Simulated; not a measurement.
Method: DFT PBE, scalar-relativistic, plane waves, PAW. Settings: cutoff 420 eV, Γ-centred meshes spaced at most about 0.3 Å⁻¹, and about 0.25 Å⁻¹ or finer for metals (2π included), Gaussian smearing. No spin polarisation.

Temperature and zero-point effects are left out.

**Question.** Order these relaxed structures of La₂HfO₂ by energy, lowest first, with the energy over the lowest of them.
A.

```
CELL_PARAMETERS angstrom
1.78708 -8.88792 0.00000
1.78708 8.88792 0.00000
0.00000 0.00000 3.60082
ATOMIC_POSITIONS crystal
La 0.37166 0.62834 0.00000
La 0.62834 0.37166 0.00000
Hf 0.00000 0.00000 0.50000
O 0.11962 0.88038 0.50000
O 0.88038 0.11962 0.50000
```

B.

```
CELL_PARAMETERS angstrom
-2.59374 2.59374 4.54404
2.59374 -2.59374 4.54404
2.59374 2.59374 -4.54404
ATOMIC_POSITIONS crystal
La 0.75000 0.25000 0.50000
La 0.25000 0.75000 0.50000
Hf 0.00000 0.00000 0.00000
O 0.77934 0.77934 0.00000
O 0.22066 0.22066 0.00000
```

**Answer.** A (0 meV/atom), B (216 meV/atom). Forms: A Cmmm; B I4/mmm. Counting O atoms around Hf and La (those within 1.25 times the shortest such distance or 1.15 times the sum of covalent radii): A has La 4, Hf 2; B has La 4, Hf 2. Both come from invented guesses.

Spin–orbit coupling, which can matter for Hf, is left out. Cells relaxed within their symmetry can be saddle points. Some structure types and database cells were kept out of the candidates from the start, so a known form may be missing.
